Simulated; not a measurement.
# CuO (F-43m): equation of state

Aim: energy against volume of CuO in PBE, for its equilibrium volume and stiffness.

Program: an electronic-structure code. These are calculated values, not measurements. Logs are shortened: lines on timing, memory, paths and dates and some standing lists are left out, and cuts for length are marked.

**1. The crystal as given**

Symmetry: F-43m, No. 216, cubic system. The conventional cell has a = 4.655 Å, b = 4.655 Å, c = 4.655 Å, α = 90.00°, β = 90.00°, γ = 90.00°. Cu (site symmetry -43m) has 4 O at 2.02 Å as nearest neighbours. O (site symmetry -43m) has 4 Cu at 2.02 Å as nearest neighbours.

Measurements of this composition are mostly on another form, of space group No. 15.

**2. Single point, PBE, 11.85 Å³/atom (volume scaled by 0.94)**

input.yaml

```yaml
crystal:
  lattice:
    - [0.0, 2.2797444458, 2.2797444458]
    - [2.2797444458, 0.0, 2.2797444458]
    - [2.2797444458, 2.2797444458, 0.0]
  atoms:
    - { symbol: Cu, position: [0.0, 0.0, 0.0] }
    - { symbol: O, position: [0.25, 0.25, 0.25] }
hamiltonian:
  xc: pbe
  pseudopotentials: { kind: paw }
kpoints:
  mp_grid: { grid: [10, 10, 10] }
scf:
  occupations: { method: fermi_dirac, width: 0.05 }
output:
  forces: true
  stress: true
  eigenvalues: true
  write_density: true
  write_potential: true
  elf: true
  volumetric_format: npy
```

Potentials or basis: built-in PAW.

Launch:

```
dft run input.yaml --threads 2 --pin off --max-ram 5120MiB --backend cpu --events-out ev --progress --plain --runs-dir out
```

The program printed:

```text
Warning: RAYON_NUM_THREADS=2 ignored (pool sized by the plan → 2); use --threads N
Engine: dft, x86_64-unknown-linux-gnu
Pseudopotentials: kind: paw
Pseudopotential: Cu, paw, valence charge 19, recommended cutoff 420 eV (normal), Cu.paw
Pseudopotential: O, paw, valence charge 6, recommended cutoff 420 eV (normal), O.paw
Functional definition: PBE
  parameter kappa = 0.804
  parameter beta = 0.06672455060314922
  exchange = pbe_x(kappa = kappa, mu = beta*pi^2/3)
  correlation = pbe_c(beta = beta)
Crystal: 2 atoms, lattice volume = 23.697 Å³
Basis set: ecut = 420 eV, 459 PW (Γ), exchange–correlation on 48×48×48 points (8 copies of the dense FFT grid, shifted against one another)
Bands: 17, of which v1, the nominal top of the filled ones, is band 13 counted from 1 (12 counted from 0)
Symmetry: 24 space group operations
Space group: F-43m (ITA 216), of the structure as read, at distance tolerance 2.9e-5 Å
k-points: 47 of 1000 (time reversal used)
Non-local potential: Cu, projectors of the file, l = 0: 3, l = 1: 2, l = 2: 3, l = 3: 1
Non-local potential: O, projectors of the file, l = 0: 2, l = 1: 2, l = 2: 1
PAW form: soft (Blöchl's): semilocal exchange-correlation on the pseudo side does not see the compensation charge
PAW one-centre angular grid: Cu, 590 points (default); XC on 64 Gauss nodes
PAW one-centre angular grid: O, 110 points (default); XC on 64 Gauss nodes
Initial density: superposition of atomic densities (neutral atoms: chi_scale 0, normalization atom), corrected by the library's trained network
Initial wavefunctions: pseudopotential atomic-orbital guess
Functional: x = pbe(κ = 0.804, μ = 0.2195149727645171), c = pbe(β = 0.06672455060314922)
SCF iter   1: F=—  HF=-7190.973661 eV  |F-HF|=—  |Δ(HF+E_count)|=         —  Δρ=5.45e-3  dr2=6.94e-3  ethr=1.77e-3  ⟨swp⟩=5.9  Hψ=3592  notcnv=0
preconditioner: auto → LDOS  [metal: Δε(μ)=0.023 eV  Ē_g=13.762 eV  σ=0.050 eV  W_gap=0.12  n_scr=8 (ndim 8)  ℏωp=31.5 eV  f_vac=0.089  D(μ)=2.84/eV (n_scr^D=50)  β→1.0]
SCF iter   2: F=—  HF=-7190.973715 eV  |F-HF|=—  |Δ(HF+E_count)|=   5.38e-5  Δρ=4.69e-3  dr2=3.95e-3  ethr=2.78e-5  ⟨swp⟩=2.6  Hψ=1611  notcnv=0
SCF iter   3: F=—  HF=-7190.973410 eV  |F-HF|=—  |Δ(HF+E_count)|=   3.05e-4  Δρ=2.19e-3  dr2=9.47e-4  ethr=1.58e-5  ⟨swp⟩=2.2  Hψ=1132  notcnv=0
SCF iter   4: F=—  HF=-7190.973267 eV  |F-HF|=—  |Δ(HF+E_count)|=   1.43e-4  Δρ=2.29e-3  dr2=8.82e-4  ethr=3.79e-6  ⟨swp⟩=2.2  Hψ=1341  notcnv=0
SCF iter   5: F=—  HF=-7190.973137 eV  |F-HF|=—  |Δ(HF+E_count)|=   1.30e-4  Δρ=7.49e-4  dr2=9.22e-5  ethr=3.53e-6  ⟨swp⟩=1.0  Hψ=799  notcnv=0
SCF iter   6: F=—  HF=-7190.973121 eV  |F-HF|=—  |Δ(HF+E_count)|=   1.68e-5  Δρ=8.99e-5  dr2=1.28e-6  ethr=3.69e-7  ⟨swp⟩=2.1  Hψ=968  notcnv=0
SCF iter   7: F=-7190.973121 eV  HF=-7190.973121 eV  |F-HF|=4.18e-10  |Δ(HF+E_count)|=   6.71e-8  Δρ=7.63e-6  dr2=7.88e-9  ethr=4.00e-10  ⟨swp⟩=6.0  Hψ=4689  notcnv=0
SCF 1 converged in 7 iterations: F = -7190.973121 eV  dr2 = 7.88e-9
SCF converged after 7 iterations
Free energy (F): -7190.973121 eV
Harris-Foulkes:  -7190.973121 eV  (|F-HF|=4.18e-10)
Internal energy: -7190.950648 eV  (E = F + TS)
E sigma→0 (E₀):  -7190.961884 eV
Entropy (-TS):   -0.022473 eV (-11.236 meV/atom)
Fermi energy:    9.331218 eV
--- Per-component energies (eV) ---
  E_band       = -484.930825
  E_kinetic    = 468.820789
  E_local      = -5210.062924  (includes V_loc(G=0)·N_el)
  E_nonlocal   = 439.939858
  E_hartree    = 2254.020257
  E_xc         = -160.856369
  E_vxc        = -206.392069  (∫ρ·V_xc dr)
  E_paw        = -1819.856934  (= ΣΔE_a)
  E_vpaw       = -485.286540  (= ΣTr[D̂ρ^β])
  E_aug_tail   = 0.002875  (compensation charges beyond the density's cutoff)
  E_ewald      = -3162.958201
  E_smearing   = -0.022473  (= −TS)
  E_closure    = 0.000000  (closes the sum)
  Σ components = -7190.973121   (vs F -7190.973121, Δ=0.00e0)
--- Forces (eV/Å), atoms counted from 1 ---
  atom   1  Cu     0.00000000    -0.00000000     0.00000000
  atom   2  O      0.00000000    -0.00000000     0.00000000
  max |Σ_I F_I| component: 9.48e-17 eV/Å
--- Stress (GPa, compression-positive) ---
       -3.016243       0.000000       0.000000
        0.000000      -3.016243       0.000000
       -0.000000       0.000000      -3.016243
  P = ⅓ Tr σ = -3.0162 GPa (-30.162 kbar)
--- Band table (eV; the first three rows and the last of 47) ---
  k-point 0: bands = ["-102.7162", "-60.0912", "-60.0912", "-60.0912", "-9.4235", "4.5695", "4.5695", "4.5695", "7.3683", "7.3683", "10.1111", "10.1111", "10.1111", "10.2355", "23.4874", "23.4874", "23.4874"]
  k-point 1: bands = ["-102.7162", "-60.0918", "-60.0913", "-60.0913", "-9.3668", "4.4111", "4.5988", "4.5988", "7.3586", "7.3586", "9.5972", "10.0482", "10.0482", "10.9471", "22.5886", "23.5702", "23.5702"]
  k-point 2: bands = ["-102.7162", "-60.0933", "-60.0916", "-60.0916", "-9.2155", "4.0665", "4.6730", "4.6730", "7.3483", "7.3483", "8.9878", "9.8754", "9.8754", "12.0467", "20.8624", "23.6562", "23.6562"]
  k-point 46: bands = ["-102.7158", "-60.0961", "-60.0947", "-60.0936", "-8.6079", "3.9504", "4.6316", "5.2525", "7.1670", "7.3289", "7.7038", "7.9285", "8.7257", "16.6553", "18.9286", "20.3552", "21.3156"]
```

Run time: 1.6 s. Hardware: 2 threads of Intel Xeon Platinum 8488C (Sapphire Rapids), shared host; peak memory 0.36 GiB.

What came out:

```yaml
Free_energy: -7190.9731 eV
Pressure: -3.0 GPa
Band_gap_on_the_k_mesh: none (metal or under the smearing width)
```

Caveat: the pressure holds a Pulay correction of +0.6 GPa for the finite cutoff; an odd number of electrons without spin polarisation forces a metal; a magnetic or distorted state may lie lower; the run has no spin polarisation; semilocal functionals often make such compounds metallic where correlation or magnetic order opens a gap, which also shifts bond lengths.

**3. Single point, PBE, 12.10 Å³/atom (volume scaled by 0.96)**

input.yaml

```yaml
crystal:
  lattice:
    - [0.0, 2.2957995131, 2.2957995131]
    - [2.2957995131, 0.0, 2.2957995131]
    - [2.2957995131, 2.2957995131, 0.0]
  atoms:
    - { symbol: Cu, position: [0.0, 0.0, 0.0] }
    - { symbol: O, position: [0.25, 0.25, 0.25] }
hamiltonian:
  xc: pbe
  pseudopotentials: { kind: paw }
kpoints:
  mp_grid: { grid: [10, 10, 10] }
scf:
  occupations: { method: fermi_dirac, width: 0.05 }
output:
  forces: true
  stress: true
  eigenvalues: true
```

Potentials or basis: built-in PAW.

Launch:

```
dft run input.yaml --threads 2 --pin off --max-ram 5120MiB --backend cpu --events-out ev --progress --plain --runs-dir out
```

It took 1.1 s on 2 threads of Intel Xeon Platinum 8488C (Sapphire Rapids), shared host; peak memory 0.36 GiB.

The run converged. Its results:

```
Free energy            : -7190.9596 eV
Pressure               : -5.5 GPa
Band gap on the k mesh : none (metal or under the smearing width)
```

Caveat: the pressure holds a Pulay correction of +0.6 GPa for the finite cutoff; an odd number of electrons without spin polarisation forces a metal; a magnetic or distorted state may lie lower; the run has no spin polarisation; semilocal functionals often make such compounds metallic where correlation or magnetic order opens a gap, which also shifts bond lengths.

**4. Single point, PBE, 12.35 Å³/atom (volume scaled by 0.98)**

Changes to input.yaml since step 3:

```diff
@@ -2,5 +2,5 @@
   lattice:
-    - [0.0, 2.2957995131, 2.2957995131]
-    - [2.2957995131, 0.0, 2.2957995131]
-    - [2.2957995131, 2.2957995131, 0.0]
+    - [0.0, 2.3116331135, 2.3116331135]
+    - [2.3116331135, 0.0, 2.3116331135]
+    - [2.3116331135, 2.3116331135, 0.0]
   atoms:
```

Launch:

```
dft run input.yaml --threads 2 --pin off --max-ram 5120MiB --backend cpu --events-out ev --progress --plain --runs-dir out
```

Run time: 1.3 s. Hardware: 2 threads of Intel Xeon Platinum 8488C (Sapphire Rapids), shared host; peak memory 0.36 GiB.

Results (log left out):

| Item | Value |
| --- | --- |
| Free energy | -7190.9389 eV |
| Pressure | -7.6 GPa |
| Band gap on the k mesh | none (metal or under the smearing width) |

Caveat: the pressure holds a Pulay correction of +0.6 GPa for the finite cutoff; an odd number of electrons without spin polarisation forces a metal; a magnetic or distorted state may lie lower; the run has no spin polarisation; semilocal functionals often make such compounds metallic where correlation or magnetic order opens a gap, which also shifts bond lengths.

**5. Single point, PBE, 12.60 Å³/atom**

Changes to input.yaml since step 4:

```diff
@@ -2,5 +2,5 @@
   lattice:
-    - [0.0, 2.3116331135, 2.3116331135]
-    - [2.3116331135, 0.0, 2.3116331135]
-    - [2.3116331135, 2.3116331135, 0.0]
+    - [0.0, 2.32725273, 2.32725273]
+    - [2.32725273, 0.0, 2.32725273]
+    - [2.32725273, 2.32725273, 0.0]
   atoms:
@@ -19 +19,5 @@
   eigenvalues: true
+  write_density: true
+  write_potential: true
+  elf: true
+  volumetric_format: npy
```

Launch:

```
dft run input.yaml --threads 2 --pin off --max-ram 5120MiB --backend cpu --events-out ev --progress --plain --runs-dir out
```

Run time: 1.6 s. Hardware: 2 threads of Intel Xeon Platinum 8488C (Sapphire Rapids), shared host; peak memory 0.37 GiB.

Results (log left out):

- Free energy: -7190.9117 eV
- Pressure: -9.6 GPa
- Band gap on the k mesh: none (metal or under the smearing width)

Caveat: the pressure holds a Pulay correction of +0.6 GPa for the finite cutoff; an odd number of electrons without spin polarisation forces a metal; a magnetic or distorted state may lie lower; the run has no spin polarisation; semilocal functionals often make such compounds metallic where correlation or magnetic order opens a gap, which also shifts bond lengths.

**6. Single point, PBE, 12.86 Å³/atom (volume scaled by 1.02)**

input.yaml

```yaml
crystal:
  lattice:
    - [0.0, 2.3426654489, 2.3426654489]
    - [2.3426654489, 0.0, 2.3426654489]
    - [2.3426654489, 2.3426654489, 0.0]
  atoms:
    - { symbol: Cu, position: [0.0, 0.0, 0.0] }
    - { symbol: O, position: [0.25, 0.25, 0.25] }
hamiltonian:
  xc: pbe
  pseudopotentials: { kind: paw }
kpoints:
  mp_grid: { grid: [10, 10, 10] }
scf:
  occupations: { method: fermi_dirac, width: 0.05 }
output:
  forces: true
  stress: true
  eigenvalues: true
```

Potentials or basis: built-in PAW.

Launch:

```
dft run input.yaml --threads 2 --pin off --max-ram 5120MiB --backend cpu --events-out ev --progress --plain --runs-dir out
```

Run time: 1.2 s. Hardware: 2 threads of Intel Xeon Platinum 8488C (Sapphire Rapids), shared host; peak memory 0.36 GiB.

Results (log left out):

* Free energy: -7190.8789 eV
* Pressure: -11.3 GPa
* Band gap on the k mesh: none (metal or under the smearing width)

Caveat: the pressure holds a Pulay correction of +0.6 GPa for the finite cutoff; an odd number of electrons without spin polarisation forces a metal; a magnetic or distorted state may lie lower; the run has no spin polarisation; semilocal functionals often make such compounds metallic where correlation or magnetic order opens a gap, which also shifts bond lengths.

**7. Single point, PBE, 13.11 Å³/atom (volume scaled by 1.04)**

Changes to input.yaml since step 6:

```diff
@@ -2,5 +2,5 @@
   lattice:
-    - [0.0, 2.3426654489, 2.3426654489]
-    - [2.3426654489, 0.0, 2.3426654489]
-    - [2.3426654489, 2.3426654489, 0.0]
+    - [0.0, 2.3578779885, 2.3578779885]
+    - [2.3578779885, 0.0, 2.3578779885]
+    - [2.3578779885, 2.3578779885, 0.0]
   atoms:
```

Potentials or basis: built-in PAW.

Launch:

```
dft run input.yaml --threads 2 --pin off --max-ram 5120MiB --backend cpu --events-out ev --progress --plain --runs-dir out
```

The program printed:

```text
Warning: RAYON_NUM_THREADS=2 ignored (pool sized by the plan → 2); use --threads N
Engine: dft, x86_64-unknown-linux-gnu
Pseudopotentials: kind: paw
Pseudopotential: Cu, paw, valence charge 19, recommended cutoff 420 eV (normal), Cu.paw
Pseudopotential: O, paw, valence charge 6, recommended cutoff 420 eV (normal), O.paw
Functional definition: PBE
  parameter kappa = 0.804
  parameter beta = 0.06672455060314922
  exchange = pbe_x(kappa = kappa, mu = beta*pi^2/3)
  correlation = pbe_c(beta = beta)
Crystal: 2 atoms, lattice volume = 26.218 Å³
Basis set: ecut = 420 eV, 531 PW (Γ), exchange–correlation on 48×48×48 points (8 copies of the dense FFT grid, shifted against one another)
Bands: 17, of which v1, the nominal top of the filled ones, is band 13 counted from 1 (12 counted from 0)
Symmetry: 24 space group operations
Space group: F-43m (ITA 216), of the structure as read, at distance tolerance 3.0e-5 Å
k-points: 47 of 1000 (time reversal used)
Non-local potential: Cu, projectors of the file, l = 0: 3, l = 1: 2, l = 2: 3, l = 3: 1
Non-local potential: O, projectors of the file, l = 0: 2, l = 1: 2, l = 2: 1
PAW form: soft (Blöchl's): semilocal exchange-correlation on the pseudo side does not see the compensation charge
PAW one-centre angular grid: Cu, 590 points (default); XC on 64 Gauss nodes
PAW one-centre angular grid: O, 110 points (default); XC on 64 Gauss nodes
Initial density: superposition of atomic densities (neutral atoms: chi_scale 0, normalization atom), corrected by the library's trained network
Initial wavefunctions: pseudopotential atomic-orbital guess
Functional: x = pbe(κ = 0.804, μ = 0.2195149727645171), c = pbe(β = 0.06672455060314922)
SCF iter   1: F=—  HF=-7190.841507 eV  |F-HF|=—  |Δ(HF+E_count)|=         —  Δρ=4.65e-3  dr2=5.70e-3  ethr=1.77e-3  ⟨swp⟩=6.0  Hψ=3599  notcnv=0
preconditioner: auto → LDOS  [metal: Δε(μ)=0.029 eV  Ē_g=12.997 eV  σ=0.050 eV  W_gap=0.14  n_scr=14 (ndim 8)  ℏωp=29.9 eV  f_vac=0.128  D(μ)=3.06/eV (n_scr^D=50)  β→1.0]
SCF iter   2: F=—  HF=-7190.841662 eV  |F-HF|=—  |Δ(HF+E_count)|=   1.55e-4  Δρ=4.20e-3  dr2=3.63e-3  ethr=2.28e-5  ⟨swp⟩=2.2  Hψ=1594  notcnv=0
SCF iter   3: F=—  HF=-7190.841335 eV  |F-HF|=—  |Δ(HF+E_count)|=   3.27e-4  Δρ=1.70e-3  dr2=7.23e-4  ethr=1.45e-5  ⟨swp⟩=2.0  Hψ=1013  notcnv=0
SCF iter   4: F=—  HF=-7190.841302 eV  |F-HF|=—  |Δ(HF+E_count)|=   3.33e-5  Δρ=2.27e-3  dr2=9.25e-4  ethr=2.89e-6  ⟨swp⟩=2.0  Hψ=1345  notcnv=0
SCF iter   5: F=—  HF=-7190.841167 eV  |F-HF|=—  |Δ(HF+E_count)|=   1.35e-4  Δρ=9.89e-4  dr2=1.78e-4  ethr=2.89e-6  ⟨swp⟩=1.1  Hψ=807  notcnv=0
SCF iter   6: F=—  HF=-7190.841137 eV  |F-HF|=—  |Δ(HF+E_count)|=   3.02e-5  Δρ=1.50e-4  dr2=4.04e-6  ethr=7.12e-7  ⟨swp⟩=2.4  Hψ=998  notcnv=0
SCF iter   7: F=—  HF=-7190.841134 eV  |F-HF|=—  |Δ(HF+E_count)|=   2.75e-6  Δρ=1.35e-5  dr2=3.46e-8  ethr=4.00e-10  ⟨swp⟩=3.6  Hψ=3221  notcnv=0
SCF iter   8: F=-7190.841134 eV  HF=-7190.841134 eV  |F-HF|=4.09e-11  |Δ(HF+E_count)|=   1.44e-8  Δρ=1.51e-6  dr2=3.93e-10  ethr=1.39e-10  ⟨swp⟩=2.1  Hψ=2417  notcnv=0
SCF 1 converged in 8 iterations: F = -7190.841134 eV  dr2 = 3.93e-10
SCF converged after 8 iterations
Free energy (F): -7190.841134 eV
Harris-Foulkes:  -7190.841134 eV  (|F-HF|=4.09e-11)
Internal energy: -7190.816728 eV  (E = F + TS)
E sigma→0 (E₀):  -7190.828931 eV
Entropy (-TS):   -0.024406 eV (-12.203 meV/atom)
Fermi energy:    7.717614 eV
--- Per-component energies (eV) ---
  E_band       = -517.329363
  E_kinetic    = 466.535238
  E_local      = -5386.426708  (includes V_loc(G=0)·N_el)
  E_nonlocal   = 440.867133
  E_hartree    = 2327.135323
  E_xc         = -159.802956
  E_vxc        = -204.925321  (∫ρ·V_xc dr)
  E_paw        = -1820.980901  (= ΣΔE_a)
  E_vpaw       = -487.654395  (= ΣTr[D̂ρ^β])
  E_aug_tail   = 0.002674  (compensation charges beyond the density's cutoff)
  E_ewald      = -3058.146531
  E_smearing   = -0.024406  (= −TS)
  E_closure    = 0.000000  (closes the sum)
  Σ components = -7190.841134   (vs F -7190.841134, Δ=0.00e0)
--- Forces (eV/Å), atoms counted from 1 ---
  atom   1  Cu     0.00000000    -0.00000000    -0.00000000
  atom   2  O      0.00000000    -0.00000000    -0.00000000
  max |Σ_I F_I| component: 1.06e-16 eV/Å
--- Stress (GPa, compression-positive) ---
      -12.745497       0.000000      -0.000000
       -0.000000     -12.745497       0.000000
       -0.000000       0.000000     -12.745497
  P = ⅓ Tr σ = -12.7455 GPa (-127.455 kbar)
--- Band table (eV; the first three rows and the last of 47) ---
  k-point 0: bands = ["-104.1148", "-61.4897", "-61.4897", "-61.4897", "-10.3303", "3.5616", "3.5616", "3.5616", "5.9811", "5.9811", "8.4004", "8.4004", "8.4004", "8.5222", "21.2662", "21.2662", "21.2662"]
  k-point 1: bands = ["-104.1148", "-61.4901", "-61.4898", "-61.4898", "-10.2849", "3.4183", "3.5874", "3.5874", "5.9735", "5.9735", "7.9075", "8.3455", "8.3455", "9.2134", "20.4078", "21.3339", "21.3339"]
  k-point 2: bands = ["-104.1147", "-61.4909", "-61.4899", "-61.4899", "-10.1640", "3.1088", "3.6527", "3.6527", "5.9657", "5.9657", "7.3597", "8.1947", "8.1947", "10.2546", "18.7647", "21.4048", "21.4048"]
  k-point 46: bands = ["-104.1145", "-61.4925", "-61.4918", "-61.4911", "-9.6822", "3.0246", "3.5983", "4.1679", "5.8801", "5.9474", "6.2618", "6.4314", "7.1738", "14.8701", "16.4577", "18.3997", "19.0545"]
```

Wall time 1.5 s (2 threads of Intel Xeon Platinum 8488C (Sapphire Rapids), shared host); peak memory 0.34 GiB.

What came out:

| Property | Result |
| --- | --- |
| Free energy | -7190.8411 eV |
| Pressure | -12.7 GPa |
| Band gap on the k mesh | none (metal or under the smearing width) |

Caveat: the pressure holds a Pulay correction of +0.6 GPa for the finite cutoff; an odd number of electrons without spin polarisation forces a metal; a magnetic or distorted state may lie lower; the run has no spin polarisation; semilocal functionals often make such compounds metallic where correlation or magnetic order opens a gap, which also shifts bond lengths.

**8. Single point, PBE, 13.36 Å³/atom (volume scaled by 1.06)**

Changes to input.yaml since step 7:

```diff
@@ -2,5 +2,5 @@
   lattice:
-    - [0.0, 2.3578779885, 2.3578779885]
-    - [2.3578779885, 0.0, 2.3578779885]
-    - [2.3578779885, 2.3578779885, 0.0]
+    - [0.0, 2.3728967245, 2.3728967245]
+    - [2.3728967245, 0.0, 2.3728967245]
+    - [2.3728967245, 2.3728967245, 0.0]
   atoms:
```

Launch:

```
dft run input.yaml --threads 2 --pin off --max-ram 5120MiB --backend cpu --events-out ev --progress --plain --runs-dir out
```

Wall time 1.1 s (2 threads of Intel Xeon Platinum 8488C (Sapphire Rapids), shared host); peak memory 0.36 GiB.

It converged, with:

| Item | Value |
| --- | --- |
| Free energy | -7190.7988 eV |
| Pressure | -14.1 GPa |
| Band gap on the k mesh | none (metal or under the smearing width) |

Caveat: the pressure holds a Pulay correction of +0.6 GPa for the finite cutoff; an odd number of electrons without spin polarisation forces a metal; a magnetic or distorted state may lie lower; the run has no spin polarisation; semilocal functionals often make such compounds metallic where correlation or magnetic order opens a gap, which also shifts bond lengths.

**9. Equation of state, PBE**

Potentials or basis: built-in PAW.

This step only gathers the single runs of the series.

What came out:

```yaml
Equilibrium_volume: "11.57 Å³/atom (rough: see the caveat)"
Bulk_modulus: 135 GPa (rough)
```

Energy against volume, from the lowest point:
```
volume (Å³/atom)  energy (meV/atom)
          11.848               0.00
          12.100               6.77
          12.353              17.11
          12.605              30.72
          12.857              47.10
          13.109              65.99
          13.361              87.15
```

Caveat: the minimum lies near or beyond the end of the volumes run; the run has no spin polarisation.
